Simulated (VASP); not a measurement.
Al4N: single point with PBE

The system is Al4N.

```xyz
5
Lattice="2.5612 -1.8119 0.0000 2.5612 1.8119 0.0000 -1.3306 0.0000 3.8960" Properties=species:S:1:pos:R:3 pbc="T T T"
Al   -0.0647    0.0000    2.5519
Al    3.8566    0.0000    1.3441
Al    2.5016    0.0000    2.6298
Al    1.2902    0.0000    1.2662
N     2.5612    0.0000    0.0000
```

The cell was built by a generator and needn't be a form met in nature.

* Program: VASP 6.6.1
* Task: single point
* Functional: PBE
* Potentials or basis: VASP PAW PBE potentials, release 64 (Al, N)
* Cutoff: 520 eV
* k mesh: 6 × 6 × 4
* Occupations: gaussian, width 0.1 eV
* Spin: collinear spin, typed start
* Starting moments: [0.0, 0.0, 0.0, 0.0, 1.0] μB

The pressure is 351.0 GPa. The largest force is 17.816 eV/Å. The band gap on the k mesh is none (metal or under the smearing width). The net moment is 0.00 μB per cell. The valence electrons inside the program's atomic spheres are Al 1.50, 1.48; N 3.91.

Forces in eV/Å, atoms in the order of the input:
```
Al    4.447   0.000  17.252
Al   -4.447   0.000 -17.252
Al    1.274   0.000  17.341
Al   -1.274   0.000 -17.341
N     0.000   0.000   0.000
```

Stress tensor (GPa, compression positive):
```
273.42   0.00  20.16
  0.00 482.11   0.00
 20.16   0.00 297.53
```

Levels at points of the mesh, in eV from the Fermi level:
Spin up:
```csv
k point,band 7,band 8,band 9,band 10,band 11,band 12
"(0.00, 0.00, 0.00)",-2.94,-1.71,-1.04,0.81,2.69,3.22
"(0.50, 0.00, 0.00)",-3.68,-2.17,-1.23,0.09,2.86,5.38
"(0.50, 0.50, 0.00)",-4.43,-3.96,0.11,0.97,2.13,3.17
"(0.00, 0.00, 0.50)",-3.81,-1.25,0.03,0.94,1.79,2.42
"(0.50, 0.00, 0.50)",-3.54,-1.05,-0.73,2.23,3.46,5.23
"(0.50, 0.50, 0.50)",-5.73,-2.69,-1.73,1.83,3.94,5.35
```
Spin down:
```csv
k point,band 7,band 8,band 9,band 10,band 11,band 12
"(0.00, 0.00, 0.00)",-2.94,-1.71,-1.04,0.81,2.69,3.22
"(0.50, 0.00, 0.00)",-3.68,-2.17,-1.23,0.09,2.86,5.38
"(0.50, 0.50, 0.00)",-4.43,-3.96,0.11,0.97,2.13,3.17
"(0.00, 0.00, 0.50)",-3.81,-1.25,0.03,0.94,1.79,2.42
"(0.50, 0.00, 0.50)",-3.54,-1.05,-0.73,2.23,3.46,5.23
"(0.50, 0.50, 0.50)",-5.73,-2.69,-1.73,1.83,3.94,5.35
```

Wall time 26 s on 1 thread of Intel(R) Xeon(R) Platinum 8488C (Sapphire Rapids), with other jobs on the host, peak memory 0.18 GiB.

Caveat: the k mesh is coarse (spacing up to 0.40 Å⁻¹), so the values aren't converged; the pressure on the cell as given is tens of GPa; forces of over 1 eV/Å show positions far from the minimum, so gaps and moduli don't describe the material at rest.
